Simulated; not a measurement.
This trial cell of ScAl3N4 was written down by chemical analogy (I-42m, No. 121). Its size is a guess.

```
Sc Al N
1.0
    -2.25259    2.25259    4.50518
     2.25259   -2.25259    4.50518
     2.25259    2.25259   -4.50518
Sc Al N
1 3 4
Direct
  0.50000 0.50000 0.00000
  0.25000 0.75000 0.50000
  0.75000 0.25000 0.50000
  0.00000 0.00000 0.00000
  0.37500 0.88500 0.00000
  0.11500 0.11500 0.49000
  0.62500 0.62500 0.51000
  0.88500 0.37500 0.00000
```

Method: DFT PBE, scalar-relativistic, plane waves, PAW. Cutoff 420 eV, Gaussian smearing, Γ-centred meshes. Cell and atoms relax first on a coarse mesh, the cell is then made exact in the group found at 0.06 to 0.08 Å, and last on a converged mesh; the steps can't lower the symmetry of their start. No spin polarisation.

A guess keeps its type if space group and coordination stay and the shape of the cell changes little (axis ratios within about 15 %, angles within 6°); the volume may change.

Question: Does this structure survive the relaxation?

Answer: It keeps its type. The symmetry stays I-42m (No. 121). The volume per atom grows by 1.4 %, from 11.4 to 11.6 Å³. The shortest distance goes from 1.93 Å (Al–N) to 1.91 Å (Al–N). The ratio c/a of the conventional cell changes by a factor of 0.99. Counting neighbours within 15 % of an atom's shortest distance, the start has Al 4, N 4, Sc 4 and the end Al 4, N 4, Sc 4.

Formation energies are uncorrected and refer to the elements' standard structures at the same level (N₂ as a molecule).

Question: At what energy does it end?

Answer: −1.346 eV/atom.

The last run used an 8×8×8 mesh for its 8-atom cell and Gaussian smearing of 0.02 eV. Symmetry constrained the relaxation, so the result can be a saddle point. Another cell of the same search, in Pmn2_1, lies 54 meV/atom lower, so this cell isn't the stable form at this level.

Time and hardware: 3 of the runs behind this (PBE cell relaxation; inputs of 8 to 16 atoms) took 7.9 to 71 s of wall time each, on one thread of Intel Xeon 6975P-C (Granite Rapids). Launch command: `dft run input.yaml --threads 1 --pin off --max-ram 2560MiB --backend cpu --events-out ev --progress --plain --runs-dir out`. The hosts were shared, so the times are rough. The program was a development build.
